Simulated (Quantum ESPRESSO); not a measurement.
# graphene, layer by layer, part 4 of 6

Aim: screening, gap and ionisation potential of graphene against the number of layers.

Quantum ESPRESSO 7.5; plane-wave DFT, PBE, GBRV ultrasoft pseudopotentials.

So far. Step 7 (Potential by pp.x, 1 layer): The slope in the vacuum is 0.100 eV/Å for an applied 0.10 V/Å, as it should be. Step 8 (Band structure, 1 layer: no field): By band count these two levels touch or overlap: there is no gap, and they are no band edges.

**10. Relaxing cell and ions, 2 layers**

Level of this step: plane-wave DFT, PBE-D3(BJ), GBRV ultrasoft pseudopotentials (Quantum ESPRESSO 7.5).

System of this step: graphene, 2 layers, AB stacking. The cell holds 4 atoms: 4 C. Its edges and angles: a = 2.467 Å, b = 2.467 Å, c = 20.300 Å, α = 90.0°, β = 90.0°, γ = 120.0°. It derives from C. Vacuum lies along c.

File n2.relax.in:

```
&control
  prefix = 'n2.relax'
  outdir = './out'
  pseudo_dir = './pseudo'
  nstep = 50
  forc_conv_thr = 0.0004
  calculation = 'vc-relax'
  etot_conv_thr = 1e-06
/
&system
  ibrav = 0
  nat = 4
  ntyp = 1
  ecutwfc = 50
  ecutrho = 250
  vdw_corr = 'grimme-d3'
  dftd3_version = 4
  occupations = 'smearing'
  smearing = 'fd'
  degauss = 0.004
/
&electrons
  conv_thr = 1e-09
  mixing_beta = 0.4
  electron_maxstep = 120
  mixing_mode = 'plain'
/
&ions
/
&cell
  cell_dofree = '2Dxy'
  press_conv_thr = 0.3
/
ATOMIC_SPECIES
  C   12.0110  c_pbe_v1.2.uspp.F.UPF
CELL_PARAMETERS angstrom
  2.46700000000000 0.00000000000000 0.00000000000000
  -1.23350000000000 2.13648467113621 0.00000000000000
  0.00000000000000 0.00000000000000 20.30000000000000
ATOMIC_POSITIONS crystal
  C   0.666666666667 0.333333333333 0.418719211823
  C   0.333333333333 0.666666666667 0.418719211823
  C   0.000000000000 0.000000000000 0.581280788177
  C   0.666666666667 0.333333333333 0.581280788177
K_POINTS automatic
  12 12 1 0 0 0
```

On the command line:

```bash
> OMP_NUM_THREADS=1 mpirun -n 2 pw.x -nk 2 -in n2.relax.in > n2.relax.out
```

The log of the run:

```text
[banner, memory and clock lines left out]
Program PWSCF v.7.5 starts

          URL

     Message from routine setup:
     using ibrav=0 with symmetry is DISCOURAGED, use correct ibrav instead

     G-vector sticks info

     bravais-lattice index     =            0
     lattice parameter (alat)  =       4.6620  a.u.
     unit-cell volume          =     722.0405 (a.u.)^3
     number of atoms/cell      =            4
     number of atomic types    =            1
     number of electrons       =        16.00
     number of Kohn-Sham states=           12
     kinetic-energy cutoff     =      50.0000  Ry
     charge density cutoff     =     250.0000  Ry
     scf convergence threshold =      1.0E-09
     mixing beta               =       0.4000
     number of iterations used =            8  plain     mixing
     energy convergence thresh.=      1.0E-06
     force convergence thresh. =      4.0E-04
     press convergence thresh. =      3.0E-01
     Exchange-correlation= SLA  PW   PBE  PBE
                           (   1   4   3   4   0   0   0)
     nstep                     =           50

     celldm(1)=   4.661954  celldm(2)=   0.000000  celldm(3)=   0.000000
     celldm(4)=   0.000000  celldm(5)=   0.000000  celldm(6)=   0.000000

     crystal axes: (cart. coord. in units of alat)
               a(1) = (   1.000000   0.000000   0.000000 )
               a(2) = (  -0.500000   0.866025   0.000000 )
               a(3) = (   0.000000   0.000000   8.228618 )

     reciprocal axes: (cart. coord. in units 2 pi/alat)
               b(1) = (  1.000000  0.577350 -0.000000 )
               b(2) = (  0.000000  1.154701  0.000000 )
               b(3) = (  0.000000 -0.000000  0.121527 )

     PseudoPot. # 1 for C  read from file:
     ./pseudo/c_pbe_v1.2.uspp.F.UPF
     Pseudo is Ultrasoft + core correction, Zval =  4.0
     Generated by new atomic code, or converted to UPF format
     Using radial grid of  721 points,  4 beta functions with:
                l(1) =   0
                l(2) =   0
                l(3) =   1
                l(4) =   1
     Q(r) pseudized with  8 coefficients,  rinner =    1.100   1.100   1.100

     atomic species   valence    mass     pseudopotential
     C                 4.00    12.01100     C ( 1.00)

     12 Sym. Ops., with inversion, found ( 6 have fractional translation)

   Cartesian axes

     site n.     atom                  positions (alat units)
         1        C      tau(   1) = (   0.5000000   0.2886751   3.4454803  )
         2        C      tau(   2) = (  -0.0000000   0.5773503   3.4454803  )
         3        C      tau(   3) = (   0.0000000   0.0000000   4.7831374  )
         4        C      tau(   4) = (   0.5000000   0.2886751   4.7831374  )

     DFT-D3 Dispersion Correction (3-body terms):
       Reference C6 values for interpolation:

         atom   Coordination number   C6
         C          0.000            98.23
         C          0.987            86.49
         C          1.998            58.72
         C          2.999            51.56
         C          3.984            36.41

       Values used:

         atom   Coordination number  R0_AB[au]  C6      C8
         C          3.312            2.750     48.32   1397.59
         C          3.312            2.750     48.33   1397.74
         C          3.312            2.750     48.33   1397.74
         C          3.312            2.750     48.32   1397.59

         Molecular C6 ( Ry / a.u.^6 ) =       773.21

     number of k points=    19  Fermi-Dirac smearing, width (Ry)=  0.0040
                       cart. coord. in units 2pi/alat
        k(    1) = (   0.0000000   0.0000000   0.0000000), wk =   0.0138889
        k(    2) = (   0.0000000   0.0962250   0.0000000), wk =   0.0833333
        k(    3) = (   0.0000000   0.1924501   0.0000000), wk =   0.0833333
        k(    4) = (   0.0000000   0.2886751   0.0000000), wk =   0.0833333
        k(    5) = (   0.0000000   0.3849002   0.0000000), wk =   0.0833333
        k(    6) = (   0.0000000   0.4811252   0.0000000), wk =   0.0833333
        k(    7) = (   0.0000000  -0.5773503   0.0000000), wk =   0.0416667
        k(    8) = (   0.0833333   0.1443376   0.0000000), wk =   0.0833333
        k(    9) = (   0.0833333   0.2405626   0.0000000), wk =   0.1666667
        k(   10) = (   0.0833333   0.3367877   0.0000000), wk =   0.1666667
        k(   11) = (   0.0833333   0.4330127   0.0000000), wk =   0.1666667
        k(   12) = (   0.0833333   0.5292377   0.0000000), wk =   0.1666667
        k(   13) = (   0.1666667   0.2886751   0.0000000), wk =   0.0833333
        k(   14) = (   0.1666667   0.3849002   0.0000000), wk =   0.1666667
        k(   15) = (   0.1666667   0.4811252   0.0000000), wk =   0.1666667
        k(   16) = (   0.1666667   0.5773503   0.0000000), wk =   0.0833333
        k(   17) = (   0.2500000   0.4330127   0.0000000), wk =   0.0833333
        k(   18) = (   0.2500000   0.5292377   0.0000000), wk =   0.1666667
        k(   19) = (   0.3333333   0.5773503   0.0000000), wk =   0.0277778

     Dense  grid:    48271 G-vectors     FFT dimensions: (  24,  24, 200)

     Smooth grid:    34613 G-vectors     FFT dimensions: (  24,  24, 180)

     Initial potential from superposition of free atoms

     starting charge      15.9998, renormalised to      16.0000

     negative rho (up, down):  1.908E-04 0.000E+00
     Starting wfcs are   16 randomized atomic wfcs

     per-process dynamical memory:    42.7 Mb

     Self-consistent Calculation

     iteration #  1     ecut=    50.00 Ry     beta= 0.40
     Davidson diagonalization with overlap
     ethr =  1.00E-02,  avg # of iterations =  2.5

     negative rho (up, down):  1.036E-04 0.000E+00

     total energy              =     -46.01230983 Ry
     estimated scf accuracy    <       0.36745898 Ry

     iteration #  2     ecut=    50.00 Ry     beta= 0.40
     Davidson diagonalization with overlap
     ethr =  2.30E-03,  avg # of iterations =  2.0

     negative rho (up, down):  1.421E-04 0.000E+00

     total energy              =     -45.98137412 Ry
     estimated scf accuracy    <       0.08069190 Ry

     iteration #  3     ecut=    50.00 Ry     beta= 0.40
     Davidson diagonalization with overlap
     ethr =  5.04E-04,  avg # of iterations =  5.6

     negative rho (up, down):  9.712E-05 0.000E+00

     total energy              =     -45.99490484 Ry
     estimated scf accuracy    <       0.00198137 Ry

     iteration #  4     ecut=    50.00 Ry     beta= 0.40
     Davidson diagonalization with overlap
     c_bands:  1 eigenvalues not converged
[...]
-16.7296 -16.6209 -11.1935 -11.1275  -7.1260  -7.0965  -4.6747  -3.9468
     2.9714   3.4016   7.4503   7.6812

          k = 0.0834 0.5297 0.0000 (  4326 PWs)   bands (ev):

   -15.2401 -15.1502 -13.1389 -13.0658  -7.4551  -7.4244  -3.2571  -2.7778
     1.2451   1.6220   7.5175   7.7078

          k = 0.1668 0.2889 0.0000 (  4315 PWs)   bands (ev):

   -18.1565 -18.0356  -8.3068  -8.2822  -6.9613  -6.9434  -6.2791  -5.4472
     5.5247   5.7239   5.9199   5.9575

          k = 0.1668 0.3853 0.0000 (  4301 PWs)   bands (ev):

   -17.0438 -16.9323 -10.0450  -9.9979  -8.0249  -7.9924  -4.9966  -4.2309
     3.7408   4.0353   7.0564   7.4607

          k = 0.1668 0.4816 0.0000 (  4305 PWs)   bands (ev):

   -15.6612 -15.5625 -11.9658 -11.8991  -8.6046  -8.5638  -3.5093  -2.8804
     1.8055   2.1601   8.9710   9.2739

          k = 0.1668 0.5779 0.0000 (  4316 PWs)   bands (ev):

   -14.4017 -14.3526 -13.3847 -13.3506  -8.7903  -8.7475  -2.4869  -2.1588
     0.8543   1.0161   9.2806   9.5355

          k = 0.2502 0.4334 0.0000 (  4285 PWs)   bands (ev):

   -15.8099 -15.7093 -11.0727 -11.0383  -9.5055  -9.4800  -3.6132  -2.9379
     2.1324   2.4136   8.7716   9.0810

          k = 0.2502 0.5297 0.0000 (  4276 PWs)   bands (ev):

   -14.3779 -14.2958 -12.5050 -12.4496 -10.2217 -10.1785  -2.1440  -1.6619
     0.6355   0.8914  10.2313  10.4041

          k = 0.3336 0.5779 0.0000 (  4287 PWs)   bands (ev):

   -13.1630 -13.1178 -13.1178 -13.0768 -11.0978 -11.0978  -0.8525  -0.5466
    -0.5466  -0.2234  10.0506  10.0506

     the Fermi energy is    -0.5465 ev

!    total energy              =     -45.99527766 Ry
     estimated scf accuracy    <          9.5E-13 Ry
     smearing contrib. (-TS)   =      -0.00015871 Ry
     internal energy E=F+TS    =     -45.99511894 Ry

     The total energy is F=E-TS. E is the sum of the following terms:
     one-electron contribution =    -549.10597965 Ry
     hartree contribution      =     278.05997222 Ry
     xc contribution           =     -14.54348429 Ry
     ewald contribution        =     239.62865700 Ry
     DFT-D3 Dispersion         =      -0.03428423 Ry

     convergence has been achieved in   9 iterations

     negative rho (up, down):  1.594E-05 0.000E+00

     Forces acting on atoms (cartesian axes, Ry/au):

     atom    1 type  1   force =    -0.00000000   -0.00000000   -0.00022422
     atom    2 type  1   force =     0.00000000    0.00000000    0.00022231
     atom    3 type  1   force =     0.00000000    0.00000000   -0.00022231
     atom    4 type  1   force =     0.00000000    0.00000000    0.00022422

     Total force =     0.000447     Total SCF correction =     0.000004

     Computing stress (Cartesian axis) and pressure

     negative rho (up, down):  1.594E-05 0.000E+00
          total   stress  (Ry/bohr**3)                   (kbar)     P=        0.62
   0.00000703   0.00000000   0.00000000            1.03        0.00        0.00
  -0.00000000   0.00000703   0.00000000           -0.00        1.03        0.00
   0.00000000   0.00000000  -0.00000133            0.00        0.00       -0.20

     Energy error            =      8.7E-06 Ry
     Gradient error          =      2.2E-04 Ry/Bohr
     Cell gradient error     =      1.0E+00 kbar

     number of scf cycles    =  12
     number of bfgs steps    =  11

     enthalpy           old  =     -45.9952689106 Ry
     enthalpy           new  =     -45.9952776562 Ry

     CASE: enthalpy          _new < enthalpy          _old

     new trust radius        =       0.0028855900 bohr
     new conv_thr            =            1.0E-11 Ry

     new unit-cell volume =    720.82863 a.u.^3 (   106.81578 Ang^3 )
     density =      0.74688 g/cm^3

CELL_PARAMETERS (angstrom)
   2.464928799  -0.000000000   0.000000000
  -1.232464399   2.134690958   0.000000000
   0.000000000   0.000000000  20.300000000

ATOMIC_POSITIONS (crystal)
C                0.6666666667        0.3333333333        0.4163397248
C                0.3333333333        0.6666666667        0.4162952457
C               -0.0000000000       -0.0000000000        0.5837047543
C                0.6666666667        0.3333333333        0.5836602752

     XML data file
     NEW-OLD atomic charge density approx. for the potential
     New effective cutoffs (rho, wfc):  250.35   50.08

     negative rho (up, down):  1.405E-05 0.000E+00

     per-process dynamical memory:    60.2 Mb

     Self-consistent Calculation

     iteration #  1     ecut=    50.00 Ry     beta= 0.40
     Davidson diagonalization with overlap
     ethr =  1.00E-06,  avg # of iterations =  2.0

     Threshold (ethr) on eigenvalues was too large:
     Diagonalizing with lowered threshold

     Davidson diagonalization with overlap
     ethr =  3.38E-08,  avg # of iterations =  2.1

     negative rho (up, down):  1.460E-05 0.000E+00

     total energy              =     -45.99527748 Ry
     estimated scf accuracy    <       0.00000625 Ry

     iteration #  2     ecut=    50.00 Ry     beta= 0.40
     Davidson diagonalization with overlap
     ethr =  3.91E-08,  avg # of iterations =  2.0

     negative rho (up, down):  1.511E-05 0.000E+00

     total energy              =     -45.99527851 Ry
     estimated scf accuracy    <       0.00000090 Ry

     iteration #  3     ecut=    50.00 Ry     beta= 0.40
     Davidson diagonalization with overlap
     ethr =  5.62E-09,  avg # of iterations =  1.4

     negative rho (up, down):  1.566E-05 0.000E+00

     total energy              =     -45.99527851 Ry
     estimated scf accuracy    <       0.00000022 Ry

     iteration #  4     ecut=    50.00 Ry     beta= 0.40
     Davidson diagonalization with overlap
     ethr =  1.38E-09,  avg # of iterations =  1.6

     negative rho (up, down):  1.583E-05 0.000E+00

     total energy              =     -45.99527852 Ry
     estimated scf accuracy    <          3.3E-09 Ry

     iteration #  5     ecut=    50.00 Ry     beta= 0.40
     Davidson diagonalization with overlap
     ethr =  2.03E-11,  avg # of iterations =  3.1

     negative rho (up, down):  1.591E-05 0.000E+00

     total energy              =     -45.99527852 Ry
     estimated scf accuracy    <          3.5E-09 Ry

     iteration #  6     ecut=    50.00 Ry     beta= 0.40
     Davidson diagonalization with overlap
     ethr =  2.03E-11,  avg # of iterations =  2.0

     negative rho (up, down):  1.598E-05 0.000E+00

     total energy              =     -45.99527852 Ry
     estimated scf accuracy    <          1.1E-10 Ry

     iteration #  7     ecut=    50.00 Ry     beta= 0.40
     Davidson diagonalization with overlap
     ethr =  6.68E-13,  avg # of iterations =  2.2

     negative rho (up, down):  1.610E-05 0.000E+00

     End of self-consistent calculation

          k = 0.0000 0.0000 0.0000 (  4287 PWs)   bands (ev):

   -20.1092 -19.9727  -8.6038  -7.6919  -3.5785  -3.5785  -3.5704  -3.5704
     2.8744   3.2614   3.8821   5.0333

          k = 0.0000 0.0963 0.0000 (  4297 PWs)   bands (ev):

   -19.9445 -19.8094  -8.4052  -7.4993  -4.2321  -4.2172  -3.9196  -3.9071
     3.0957   3.4850   4.1085   5.2580

          k = 0.0000 0.1926 0.0000 (  4325 PWs)   bands (ev):

   -19.4523 -19.3214  -7.8142  -6.9273  -5.8756  -5.8470  -4.7156  -4.6978
     3.7593   4.1548   4.7878   5.9309

          k = 0.0000 0.2889 0.0000 (  4305 PWs)   bands (ev):

   -18.6385 -18.5144  -7.9809  -7.9365  -6.8480  -5.9970  -5.5977  -5.5766
     4.8612   5.2562   5.9181   6.5499

          k = 0.0000 0.3852 0.0000 (  4317 PWs)   bands (ev):

   -17.5151 -17.4004 -10.1911 -10.1311  -6.3325  -6.3094  -5.5512  -4.7659
     4.1612   4.5835   6.3852   6.8230

          k = 0.0000 0.4815 0.0000 (  4339 PWs)   bands (ev):

   -16.1130 -16.0109 -12.2974 -12.2241  -6.8061  -6.7820  -4.0636  -3.4268
     2.0111   2.4789   6.8656   7.0359

          k =-0.0000-0.5778 0.0000 (  4348 PWs)   bands (ev):

   -14.8240 -14.7731 -13.7859 -13.7473  -6.9686  -6.9442  -3.0857  -2.7538
     1.0016   1.3310   6.7813   6.9620

          k = 0.0834 0.1445 0.0000 (  4319 PWs)   bands (ev):

   -19.6161 -19.4838  -8.0103  -7.1168  -5.2648  -5.2
```

The job ended after 2 min (2 MPI ranks of Arm Neoverse V1, shared host; peak memory 0.21 GiB; 3.9 min of CPU time).

Relaxation path:

| step | energy less that of the first step (eV) | largest force (eV/Å) | volume (Å³) |
| --- | --- | --- | --- |
| 1 | 0.0000 | 0.0323 | 107.00 |
| 2 | -0.0002 | 0.0217 | 106.88 |
| 3 | -0.0002 | 0.0182 | 106.82 |
| 4 | -0.0003 | 0.0211 | 106.79 |
| 5 | -0.0003 | 0.0226 | 106.77 |
| 6 | -0.0004 | 0.0237 | 106.76 |
| 7 | -0.0005 | 0.0244 | 106.74 |
| 8 | -0.0007 | 0.0243 | 106.73 |
| 9 | -0.0010 | 0.0232 | 106.72 |
| 10 | -0.0013 | 0.0201 | 106.73 |
| 11 | -0.0016 | 0.0137 | 106.75 |
| 12 | -0.0017 | 0.0058 | 106.79 |
| 13 | -0.0017 | 0.0037 | 106.82 |
| 14 | -0.0017 | 0.0010 | 106.84 |
| 15 | -0.0017 | 0.0010 | 106.84 |

```csv
cell as run,before,after,change
a (Å),2.467,2.465,-0.1 %
b (Å),2.467,2.465,-0.1 %
```

The atoms that moved most (Å, along periodic axes as changes of fractional coordinates times the final cell, across vacuum about the mean position):

```
atom     dx     dy      dz  length
  C2  0.000  0.000  -0.049   0.049
  C3  0.000  0.000   0.049   0.049
  C4  0.000  0.000   0.048   0.048
  C1  0.000  0.000  -0.048   0.048
```

 The last row is no step: it is a fresh SCF in the final cell with a new plane-wave basis, +0 meV from the row before.

Read from the output:

- free energy: -625.7976 eV
- energy at zero smearing: -625.7965 eV
- Fermi energy: -0.5492 eV

**11. Self-consistent run, 2 layers: no field**

Level of this step: plane-wave DFT, PBE, GBRV ultrasoft pseudopotentials (Quantum ESPRESSO 7.5).

File n2.f0.in:

```
&control
  prefix = 'n2.f0'
  outdir = './out'
  pseudo_dir = './pseudo'
  calculation = 'scf'
  tprnfor = .true.
  tefield = .true.
  dipfield = .true.
/
&system
  ibrav = 0
  nat = 4
  ntyp = 1
  ecutwfc = 40
  ecutrho = 200
  occupations = 'smearing'
  smearing = 'fd'
  degauss = 0.004
  edir = 3
  emaxpos = 0.97
  eopreg = 0.04
  eamp = 0.0
  nbnd = 12
/
&electrons
  conv_thr = 1e-09
  mixing_beta = 0.4
  electron_maxstep = 120
  mixing_mode = 'plain'
/
ATOMIC_SPECIES
  C   12.0110  c_pbe_v1.2.uspp.F.UPF
CELL_PARAMETERS angstrom
  2.46520028000000 0.00000000000000 0.00000000000000
  -1.23260014000000 2.13492606800000 0.00000000000000
  0.00000000000000 0.00000000000000 20.30000000000000
ATOMIC_POSITIONS crystal
  C   0.666666666700 0.333333333300 0.416345408700
  C   0.333333333300 0.666666666700 0.416308538200
  C   0.000000000000 0.000000000000 0.583691461800
  C   0.666666666700 0.333333333300 0.583654591300
K_POINTS automatic
  12 12 1 0 0 0
```

On the command line:

```bash
> OMP_NUM_THREADS=1 mpirun -n 2 pw.x -nk 2 -in n2.f0.in > n2.f0.out
```

The log of the run:

```text
[banner, memory and clock lines left out]
Program PWSCF v.7.5 starts
[...]
number of electrons       =        16.00
     number of Kohn-Sham states=           12
     kinetic-energy cutoff     =      40.0000  Ry
     charge density cutoff     =     200.0000  Ry
[...]
number of k points=    74  Fermi-Dirac smearing, width (Ry)=  0.0040
[...]
Dense  grid:    34553 G-vectors     FFT dimensions: (  24,  24, 180)
[...]
negative rho (up, down):  3.937E-04 0.000E+00
[...]
Starting wfcs are   16 randomized atomic wfcs
[...]
negative rho (up, down):  1.748E-04 0.000E+00
[...]
estimated scf accuracy    <       0.37147623 Ry
[...]
negative rho (up, down):  1.051E-04 0.000E+00
[...]
estimated scf accuracy    <       0.08113165 Ry
[...]
negative rho (up, down):  6.188E-05 0.000E+00
[...]
estimated scf accuracy    <       0.00200319 Ry
[...]
negative rho (up, down):  8.395E-05 0.000E+00
[...]
estimated scf accuracy    <       0.00110104 Ry
[...]
negative rho (up, down):  9.719E-05 0.000E+00
[...]
estimated scf accuracy    <       0.00013475 Ry
[...]
negative rho (up, down):  1.113E-04 0.000E+00
[...]
estimated scf accuracy    <       0.00002463 Ry
[...]
negative rho (up, down):  1.223E-04 0.000E+00
[...]
estimated scf accuracy    <       0.00000074 Ry
[...]
negative rho (up, down):  1.287E-04 0.000E+00
[...]
estimated scf accuracy    <       0.00000013 Ry
[...]
negative rho (up, down):  1.327E-04 0.000E+00
[...]
Total length         36.8270 bohr
[...]
estimated scf accuracy    <       0.00000004 Ry
[...]
negative rho (up, down):  1.389E-04 0.000E+00
[...]
Computed dipole along edir(3) :
        Dipole               -0.0000 Ry au,         -0.0000 Debye
        Dipole field         -0.0000 Ry au,
        Potential amp.        0.0000 Ry
        Total length         36.8270 bohr
[...]
the Fermi energy is    -0.5485 ev
!    total energy              =     -45.95958112 Ry
     estimated scf accuracy    <          5.7E-10 Ry
     smearing contrib. (-TS)   =      -0.00015883 Ry
     internal energy E=F+TS    =     -45.95942229 Ry
[...]
one-electron contribution =    -548.59258735 Ry
     hartree contribution      =     277.80126225 Ry
     xc contribution           =     -14.54111795 Ry
     ewald contribution        =     239.37302076 Ry
     electric field correction =       0.00000000 Ry
     convergence has been achieved in  10 iterations
     negative rho (up, down):  1.389E-04 0.000E+00
[...]
Total force =     0.003644     Total SCF correction =     0.000074
[...]
```

Elapsed: 16 s, on 2 MPI ranks; peak memory 0.19 GiB; 33 s of CPU time.

This step gave:

| Property | Result |
| --- | --- |
| free energy | -625.3120 eV |
| energy at zero smearing | -625.3109 eV |
| Fermi energy | -0.5485 eV |
| valence top, on the run's zero | -0.5486 eV |
| conduction bottom, on the run's zero | -0.5486 eV |
| gap by band count | 1.18e-5 eV |

By band count these two levels touch or overlap: there is no gap, and they are no band edges.

(Continued in part 5 of 6.)

[Logs are printed without paths, hosts, clocks, repeated set-up lines and the standing remarks that a program may print on its own settings, such as how far it seeks lower states.]

[Hosts, paths, dates, database ids (printed as entryN), source tags and the programs' standing remarks are cut or masked in the printed files.]

[Maps of the electrostatic potential energy from the unnamed code leave out the sawtooth potential of an applied field or a dipole correction, so their vacuum need not be flat; planar profiles and work functions include it.]
